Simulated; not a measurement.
A relaxation computed with an electronic-structure code, from input to last step.

```yaml
crystal:
  lattice:
    - [4.5737543268, 0.0, 0.0]
    - [-2.2868771634, 3.8833210174, 0.0]
    - [0.0, 0.0, 32.0]
  atoms:
    - { symbol: La, position: [0.0, 0.0, 0.4980618839] }
    - { symbol: Te, position: [0.3333333333, 0.6666666667, 0.5512711376] }
    - { symbol: Cl, position: [0.6666666667, 0.3333333333, 0.4506669785] }
  periodic: [true, true, false]
basis:
  ecutwfc: 420
kpoints:
  mp_grid: { grid: [9, 9, 1] }
  band_path:
    path:
      - [0, 0, 0]
      - [0.5, 0, 0]
      - [0.3333333333333, 0.3333333333333, 0]
      - [0, 0, 0]
    npoints: 8
hamiltonian:
  xc: pbe
  dispersion: d3bj
scf:
  occupations: { method: gaussian, width: 0.02 }
output:
  forces: true
  stress: true
  eigenvalues: true
  write_density: true
  write_potential: true
  elf: true
  volumetric_format: npy
relax:
  adjacent_minimum: "off"
  f_tol: 0.01
  max_steps: 40
```

```bash
dft run input.yaml --threads 2 --pin off --max-ram 5632MiB --backend cpu --events-out ev --progress --plain --runs-dir out
```

Theory: DFT PBE+D3(BJ), scalar-relativistic, plane waves, PAW.

Of 4 frames 4 are shown, positions in Å and forces in eV/Å; the SCF threshold varies from step to step.

```xyz
3
Lattice="4.5738 0.0000 0.0000 -2.2869 3.8833 0.0000 0.0000 0.0000 32.0000" Properties=species:S:1:pos:R:3:forces:R:3 pbc="T T F" step=1 free_energy_over_end_meV_per_atom=1.27
La    0.0000    0.0000   15.9380    0.0000   -0.0480    0.0700
Te    0.0000    2.5889   17.6407    0.0000    0.0730   -0.1480
Cl    2.2869    1.2944   14.4213    0.0000   -0.0250    0.0770
3
Lattice="4.5738 0.0000 0.0000 -2.2869 3.8833 0.0000 0.0000 0.0000 32.0000" Properties=species:S:1:pos:R:3:forces:R:3 pbc="T T F" step=2 free_energy_over_end_meV_per_atom=0.70
La    0.0000   -0.0055   15.9456    0.0000    0.0090   -0.1160
Te    0.0000    2.6081   17.5940    0.0000   -0.0140    0.1470
Cl    2.2869    1.2807   14.4604    0.0000    0.0060   -0.0300
3
Lattice="4.5738 0.0000 0.0000 -2.2869 3.8833 0.0000 0.0000 0.0000 32.0000" Properties=species:S:1:pos:R:3:forces:R:3 pbc="T T F" step=3 free_energy_over_end_meV_per_atom=0.00
La    0.0000   -0.0039   15.9394    0.0000   -0.0060   -0.0020
Te    0.0000    2.6033   17.6147    0.0000    0.0090    0.0000
Cl    2.2869    1.2840   14.4459    0.0000   -0.0020    0.0020
3
Lattice="4.5738 0.0000 0.0000 -2.2869 3.8833 0.0000 0.0000 0.0000 32.0000" Properties=species:S:1:pos:R:3:forces:R:3 pbc="T T F" step=4 free_energy_over_end_meV_per_atom=0.00
La    0.0000   -0.0039   15.9394    0.0000   -0.0060   -0.0020
Te    0.0000    2.6033   17.6147    0.0000    0.0090    0.0000
Cl    2.2869    1.2840   14.4459    0.0000   -0.0020    0.0020
```

Time: 62 s on 2 threads of Arm Neoverse V2 (shared host), peak memory 0.82 GiB.

Spin-orbit coupling is left out, which matters for the bands of heavy elements. Empty f levels come out too low without a Hubbard U and can form the conduction band's edge or flat bands above it. The sheet is a generated trial structure of the 1T type, which may not exist.
